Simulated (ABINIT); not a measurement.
The system is TmN.

```
Tm N
1.0
     0.00000    2.40450    2.40450
     2.40450    0.00000    2.40450
     2.40450    2.40450    0.00000
Tm N
1 1
Direct
  0.50000 0.50000 0.50000
  0.00000 0.00000 0.00000
```

The cell comes from a database or a generator and needn't be the stable form of this composition.

Base run:

```yaml
Program: ABINIT 10.8.3 (patched build)
Functional: PBEsol
Potentials_or_basis: JTH PAW PBE v2.0
Cutoff: 680 eV
k_mesh: 7 × 7 × 7
Occupations: gaussian, width 0.05 eV
Spin: collinear spin, ferromagnetic start
Starting_moments: "[2.0, 0.0] μB"
Hubbard_terms: Tm f U = 7 eV
```

Its results: band gap on the k mesh none (metal or under the smearing width); net moment 2.02 μB per cell.

**Question.** The run is repeated on the same cell with these changes: functional from PBEsol to PBE. What comes out?

**Answer.** Band gap on the k mesh none (metal or under the smearing width); net moment 0.00 μB per cell.

Caveats: the magnetic or orbital state may not be the lowest; spin-orbit coupling is left out, which moves the levels of the heavy elements.

Wall times with 2 atoms in the input: PBE+U single point, 2.2 min; PBEsol+U single point, 2.7 min. They ran on one thread of Arm Neoverse V2. Launch command: `abinit run.abi > log 2>&1`. The times give a sense of scale, and aren't a controlled comparison. The hosts were shared with other jobs.
